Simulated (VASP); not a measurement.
A VASP 6.6.1 single-point calculation on Mg2Sn

INCAR

```
NBANDS = 16
SIGMA = 0.02
NSW = 0
ISIF = 2
NELM = 53
IBRION = -1
ENCUT = 520
PREC = Accurate
EDIFF = 1E-7
LWAVE = .FALSE.
LASPH = .TRUE.
GGA = PE
LCHARG = .FALSE.
LREAL = .FALSE.
ISMEAR = -1
```

KPOINTS

```
KPOINTS created by Atomic Simulation Environment
0
Gamma
2 2 2
0 0 0
```

POSCAR

```
Sn Mg
 1.0000000000000000
     0.0000000000000000    3.3799352820999999    3.4813333405000000
     3.3799352820999999    0.0000000000000000    3.4813333405000000
     3.3799352820999999    3.3799352820999999    0.0000000000000000
 Sn  Mg
   1   2
Cartesian
  0.0000000000000000  0.0000000000000000  0.0000000000000000
  1.6899676410499997  1.6899676410499997  1.7406666702500000
  5.0699029231499990  5.0699029231499990  5.2220000107499995
```

The recommended PBE PAW datasets give the neutral cell 18 valence electrons.

Command

```
mpirun -np 1 vasp_std
```

OSZICAR

```
N       E                     dE             d eps       ncg     rms          rms(c)
DAV:   1     0.922101234389E+02    0.92210E+02   -0.86307E+03   128   0.112E+03
DAV:   2     0.111266848022E+01   -0.91097E+02   -0.88582E+02   144   0.272E+02
DAV:   3    -0.565112592086E+01   -0.67638E+01   -0.66516E+01   160   0.696E+01
DAV:   4    -0.584242024928E+01   -0.19129E+00   -0.19121E+00   176   0.127E+01
DAV:   5    -0.585176439778E+01   -0.93441E-02   -0.93441E-02   184   0.237E+00    0.398E+00
DAV:   6    -0.546341574302E+01    0.38835E+00   -0.46381E-01   160   0.304E+00    0.170E+00
DAV:   7    -0.543842591042E+01    0.24990E-01   -0.87126E-02   184   0.276E+00    0.931E-01
DAV:   8    -0.544315170591E+01   -0.47258E-02   -0.10731E-02   152   0.135E+00    0.443E-01
DAV:   9    -0.544824289145E+01   -0.50912E-02   -0.34414E-03   160   0.532E-01    0.105E-01
DAV:  10    -0.544908167708E+01   -0.83879E-03   -0.98499E-04   152   0.331E-01    0.383E-02
DAV:  11    -0.544925704667E+01   -0.17537E-03   -0.19954E-04   176   0.892E-02    0.346E-02
DAV:  12    -0.544928700049E+01   -0.29954E-04   -0.79624E-05   144   0.439E-02    0.140E-02
DAV:  13    -0.544928625731E+01    0.74318E-06   -0.79890E-06   192   0.139E-02    0.272E-03
DAV:  14    -0.544928658418E+01   -0.32687E-06   -0.65029E-07   176   0.454E-03    0.810E-04
DAV:  15    -0.544928678352E+01   -0.19934E-06   -0.17615E-07   184   0.253E-03    0.903E-04
DAV:  16    -0.544928682806E+01   -0.44545E-07   -0.22667E-08   144   0.115E-03
   1 F= -.54492868E+01 E0= -.54447482E+01  d E =-.907721E-02
```

From OUTCAR

```
k-points           NKPTS =      4   k-points in BZ     NKDIM =      4   number of bands    NBANDS=     16

   NELECT =      18.0000    total number of electrons

   dimension x,y,z NGX =    36 NGY =   36 NGZ =   36
   dimension x,y,z NGXF=    72 NGYF=   72 NGZF=   72

  energy-cutoff  :      520.00
  volume of cell :       79.54
      direct lattice vectors                 reciprocal lattice vectors
     0.000000000  3.379935282  3.481333340    -0.147931827  0.147931827  0.143623133
     3.379935282  0.000000000  3.481333340     0.147931827 -0.147931827  0.143623133
     3.379935282  3.379935282  0.000000000     0.147931827  0.147931827 -0.143623133

 k-points in reciprocal lattice and weights: KPOINTS created by Atomic Simulation Env
   0.00000000  0.00000000  0.00000000       0.125
   0.50000000  0.00000000  0.00000000       0.500
   0.50000000  0.50000000  0.00000000       0.125
   0.50000000  0.00000000  0.50000000       0.250

 E-fermi :   4.0884

 k-point     1 :       0.0000    0.0000    0.0000
  band No.  band energies     occupation
      1     -16.8889      2.00000
      2     -16.8571      2.00000
      3     -16.8565      2.00000
      4     -16.8565      2.00000
      5     -16.8188      2.00000
      6      -4.8435      2.00000
      7       4.0910      0.93498
      8       4.1440      0.11678
      9       4.1440      0.11677
     10       5.4205      0.00000
     11       6.2121      0.00000
     12       6.2121      0.00000
     13       6.2979      0.00000
     14       7.9995      0.00000
     15       9.3392      0.00000
     16       9.5505      0.00000

 k-point     2 :       0.5000    0.0000    0.0000
  band No.  band energies     occupation
      1     -16.8863      2.00000
      2     -16.8581      2.00000
      3     -16.8554      2.00000
      4     -16.8526      2.00000
      5     -16.8180      2.00000
      6      -3.6324      2.00000
      7      -0.5761      2.00000
      8       3.2266      2.00000
      9       3.3960      2.00000
     10       4.6769      0.00000
     11       6.2691      0.00000
     12       6.4154      0.00000
     13       8.1137      0.00000
     14      10.7737      0.00000
     15      11.0030      0.00000
     16      11.5385      0.00000

 k-point     3 :       0.5000    0.5000    0.0000
  band No.  band energies     occupation
      1     -16.8916      2.00000
      2     -16.8547      2.00000
      3     -16.8510      2.00000
      4     -16.8510      2.00000
      5     -16.8204      2.00000
      6      -3.1978      2.00000
      7      -0.4857      2.00000
      8       2.1616      2.00000
      9       2.1616      2.00000
     10       4.0952      0.83150
     11       4.4678      0.00000
     12      11.2643      0.00000
     13      11.2643      0.00000
     14      11.5348      0.00000
     15      12.1485      0.00000
     16      12.1487      0.00000

 ...

  Total        0.8826779      0.8826779      1.7177455      0.0000000      0.0000000      0.0000000
  in kB       17.7795385     17.7795385     34.6000738      0.0000000      0.0000000      0.0000000
  external PRESSURE =      23.3863836 kB  Pullay stress =       0.0000000 kB

 POSITION                                       TOTAL-FORCE (eV/Angst)
 -----------------------------------------------------------------------------------
      0.00000      0.00000      0.00000         0.000000      0.000000      0.000000
      1.68997      1.68997      1.74067         0.000000      0.000000      0.000000
      5.06990      5.06990      5.22200        -0.000000     -0.000000     -0.000000
 -----------------------------------------------------------------------------------
    total drift:                               -0.000000      0.000000      0.000000

  FREE ENERGIE OF THE ION-ELECTRON SYSTEM (eV)
  ---------------------------------------------------
  free  energy   TOTEN  =        -5.4492868281 eV

  energy  without entropy=       -5.4402096140  energy(sigma->0) =       -5.44474822
```

It converged. Results: gap between bands v and c on the k mesh -0.28 eV (bands overlap: a metal); least direct gap on the k mesh 1.28 eV; pressure 2.3 GPa. Band v is the last that the valence electrons fill when counted band by band, and c is the next.

These settings aren't sound, so the numbers aren't properties of the crystal.

On sound settings PBE gives a gap of -0.35 eV on its mesh and a pressure of -0.4 GPa for the intended cell.

The run took about 8.3 s on one core of a shared host (Intel Xeon Platinum 8488C) and held 0.19 GiB at most.
